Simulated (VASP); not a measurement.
## SrSnO₃ in VASP 6.6.1, single-point calculation

INCAR

```
EDIFF = 1E-7
IBRION = -1
LREAL = .FALSE.
LCHARG = .FALSE.
IVDW = 11
LWAVE = .FALSE.
PREC = Accurate
ISMEAR = -5
GGA = PS
NBANDS = 29
NELM = 82
ISIF = 2
SIGMA = 0.1
ENCUT = 520
LASPH = .TRUE.
NSW = 0
```

KPOINTS

```
KPOINTS created by Atomic Simulation Environment
0
Gamma
6 6 6
0 0 0
```

POSCAR

```
Sr Sn O
 1.0000000000000000
     4.0599181135998306   -0.0000000000000000    0.0000000000000000
    -0.0000000000000000    4.0599181135998306    0.0000000000000000
     0.0000000000000000   -0.0000000000000000    4.0599181135998306
 Sr  Sn  O
   1   1   3
Cartesian
  0.0000000000000000  0.0000000000000000 -0.0000000000000000
  2.0299590567999153  2.0299590567999153  2.0299590567999153
  2.0299590567999153  2.0299590567999153  0.0000000000000000
  2.0299590567999153 -0.0000000000000000  2.0299590567999153
  0.0000000000000000  2.0299590567999153  2.0299590567999153
```

The recommended PBE PAW datasets give the neutral cell 42 valence electrons.

Command

```
mpirun -np 1 vasp_std
```

Task: How does this run end, and what does it give?

Result: It converged. Results: gap between bands v and c on the k mesh 1.34 eV; least direct gap on the k mesh 2.20 eV; pressure -1.1 GPa. Band v is the last that the valence electrons fill when counted band by band, and c is the next.

OSZICAR

```
N       E                     dE             d eps       ncg     rms          rms(c)
DAV:   1     0.444675788007E+03    0.44468E+03   -0.21450E+04  1223   0.198E+03
DAV:   2     0.104894587258E+02   -0.43419E+03   -0.41272E+03  1339   0.504E+02
DAV:   3    -0.352795534713E+02   -0.45769E+02   -0.45222E+02  1322   0.149E+02
DAV:   4    -0.371554190992E+02   -0.18759E+01   -0.18676E+01  1662   0.296E+01
DAV:   5    -0.372145019182E+02   -0.59083E-01   -0.59009E-01  1645   0.445E+00    0.162E+01
DAV:   6    -0.330404364887E+02    0.41741E+01   -0.16366E+01  1563   0.512E+01    0.116E+01
DAV:   7    -0.330659831092E+02   -0.25547E-01   -0.14466E+00  1339   0.642E+00    0.761E+00
DAV:   8    -0.330327708650E+02    0.33212E-01   -0.35496E-01  1360   0.406E+00    0.123E+00
DAV:   9    -0.330117517588E+02    0.21019E-01   -0.97879E-02  1626   0.283E+00    0.211E-01
DAV:  10    -0.330125133590E+02   -0.76160E-03   -0.57590E-03  1420   0.504E-01    0.866E-02
DAV:  11    -0.330126148726E+02   -0.10151E-03   -0.18509E-04  1786   0.890E-02    0.385E-02
DAV:  12    -0.330126226585E+02   -0.77860E-05   -0.14217E-05  1597   0.286E-02    0.121E-02
DAV:  13    -0.330126221669E+02    0.49161E-06   -0.70902E-06  1706   0.175E-02    0.537E-03
DAV:  14    -0.330126215372E+02    0.62972E-06   -0.12770E-06  1624   0.869E-03    0.195E-03
DAV:  15    -0.330126215859E+02   -0.48701E-07   -0.44270E-08   852   0.162E-03
   1 F= -.33616075E+02 E0= -.33616075E+02  d E =0.000000E+00
```

Standard output (part)

```
POSCAR found type information on POSCAR SrSnO
 POSCAR found :  3 types and       5 ions
 LDA part: xc-table for (Slater+PW92), standard interpolation
 POSCAR, INCAR and KPOINTS ok, starting setup
 WAVECAR not read
 entering main loop
```

On sound settings PBEsol gives a gap of 1.34 eV on its mesh and a pressure of 0.5 GPa for the intended cell.

Time and hardware: the VASP run behind this (5 atoms in its input) took 30 s of wall time on one MPI rank of Intel Xeon Platinum 8488C. The host was shared with other jobs, which can slow a run.
